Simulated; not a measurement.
Be started at a second open point in zincblende BeS, 65 atoms, charge 0

All numbers come from an electronic-structure code (PAW, plane waves, no spin–orbit coupling) at the single k point (¼, ¼, ¼) without its symmetry partners. The atoms were relaxed with PBEsol in a fixed cell; other functionals are single points on those atoms unless said otherwise. The valence top and gap of the host come from its small cell on a dense mesh, with the band extrema sought between the mesh points, lined up by the mean potential, PBEsol gap 2.91 eV, r²SCAN gap 3.55 eV.

Relaxed structure:

```
Be S
1.0
     9.67599    0.00000    0.00000
     0.00000    9.67599    0.00000
     0.00000    0.00000    9.67599
Be S
33 32
Direct
  0.00101 0.00046 0.99882
  0.00028 0.99976 0.49792
  0.00047 0.49964 0.99807
  0.00066 0.49987 0.49821
  0.50024 0.99995 0.99805
  0.50043 0.00015 0.49818
  0.50351 0.50319 0.00240
  0.50448 0.50400 0.48668
  0.24960 0.24905 0.00055
  0.24386 0.24325 0.49348
  0.23759 0.75547 0.00568
  0.24961 0.75051 0.49918
  0.75611 0.23689 0.00569
  0.75105 0.24908 0.49918
  0.74963 0.74909 0.99916
  0.75589 0.75529 0.48733
  0.24834 0.99980 0.24988
  0.24864 0.00016 0.75001
  0.24862 0.49993 0.25032
  0.23717 0.50415 0.75410
  0.74922 0.00048 0.25064
  0.74854 0.99995 0.74981
  0.74859 0.49971 0.25010
  0.75250 0.50328 0.75316
  0.00034 0.24777 0.24990
  0.00069 0.24808 0.75000
  0.00099 0.74866 0.25059
  0.00047 0.74800 0.74983
  0.50046 0.24806 0.25028
  0.50469 0.23648 0.75419
  0.50028 0.74802 0.25010
  0.50368 0.75188 0.75310
  0.50889 0.50815 0.75933
  0.12560 0.12506 0.12486
  0.12559 0.12504 0.62501
  0.12365 0.62356 0.12585
  0.12428 0.62628 0.62316
  0.62413 0.12310 0.12584
  0.62679 0.12374 0.62313
  0.62633 0.62577 0.12529
  0.62703 0.62648 0.61995
  0.37636 0.37582 0.12523
  0.38073 0.38019 0.63023
  0.37479 0.87446 0.12456
  0.37637 0.87510 0.62594
  0.87504 0.37422 0.12458
  0.87564 0.37583 0.62594
  0.87583 0.87530 0.12542
  0.87502 0.87444 0.62436
  0.37540 0.12508 0.37520
  0.37361 0.12381 0.87632
  0.37361 0.62625 0.37387
  0.37047 0.62660 0.87667
  0.87530 0.12506 0.37518
  0.87629 0.12312 0.87370
  0.87627 0.62359 0.37327
  0.87565 0.62572 0.87585
  0.12564 0.37483 0.37522
  0.12434 0.37308 0.87631
  0.12559 0.87476 0.37516
  0.12373 0.87570 0.87373
  0.62677 0.37306 0.37385
  0.62721 0.36987 0.87675
  0.62418 0.87570 0.37330
  0.62625 0.87510 0.87581
```

Chemical potentials μ are those of reference phases of the elements at zero temperature by the same functional (the usual solids, diamond for C, grey Sn, and the molecules H2, N2, O2, F2, Cl2, Br2 and S8).

| functional | E(defect) − E(host) − Σ nμ + q·E_VBM (eV) | monopole (eV) | alignment (eV) | formation energy at E_F = VBM (eV) | moment (μB) | wall time, shared host |
| --- | --- | --- | --- | --- | --- | --- |
| PBEsol | 5.07 | 0.00 | 0.00 | 5.07 | 0 (no spin) | 52 s on 8 threads of Platinum 8259CL (relaxation) |
| r²SCAN | 5.96 | 0.00 | 0.00 | 5.96 | 0 (no spin) | 29 s on 8 threads of Platinum 8259CL |

r²SCAN one-electron levels near the gap (the ten most localised at most), from the host's valence top:

| level (eV) | spin | filling | atoms sharing it | element of the atom with most weight |
| --- | --- | --- | --- | --- |
| -0.25 | both | 2.00 | 47.5 | spread |
| -0.25 | both | 2.00 | 47.5 | spread |
| 3.71 | both | 2.00 | 36.9 | spread |

The runs had no spin polarisation though PBEsol leaves holes or close levels at the Fermi level; a state of higher spin may be lower.

All elements are taken at their own reference at once; growth conditions shift these energies, within the limits that competing phases set.

One k point and a cell of this size can leave errors of several tenths of an eV in such numbers.

Hardware used for the timed runs behind this: 8 threads of Intel Xeon Platinum 8259CL. The machines were shared with other jobs. The program was a development build.
